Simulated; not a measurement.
## How far is this Ta2C from the hull?

The calculation used DFT PBE, scalar-relativistic, plane waves, PAW. Settings: cutoff 420 eV, Γ-centred meshes spaced at most about 0.3 Å⁻¹, and about 0.25 Å⁻¹ or finer for metals (2π included), Gaussian smearing. No spin polarisation.

The zero of energy is the elements' standard structures at the same level; no fitted shifts are applied.

All energies are static (0 K, no zero-point motion). These runs have no spin–orbit coupling, which can matter for Ta. The reference form of C is held partly by dispersion forces, which this level lacks.

The competitors are the elements and 3 reference phases of this chemical system (from databases or known types: Ta2C, Ta3C2, TaC), relaxed at the same level; other known phases may be missing.

The candidate was reached from: M2X type. Only a and b repeat, and vacuum parts the sheet from its images along c.

```xyz
3
Lattice="3.0836 0.0000 0.0000 -1.5418 2.6704 0.0000 0.0000 0.0000 28.5949" Properties=species:S:1:pos:R:3 pbc="T T F"
Ta    0.0000    1.7803    7.2856
Ta    1.5418    0.8901    9.7144
C     0.0000    0.0000    8.5000
```

Question: Where does it stand against these competitors?

Answer: Not the lowest form: another structure of the same formula lies lower. Its formation energy is 0.344 eV/atom. The lowest competing phase at this composition is this:

```tsv
phase	space group	source	share of atoms	ΔE_f (eV/atom)
Ta2C	P-3m1 (No. 164)	COD	1.0000	-0.617
```

The candidate lies 0.96 eV/atom above this phase. The rivals are bulk phases, so the margin includes the cost of making a free sheet.
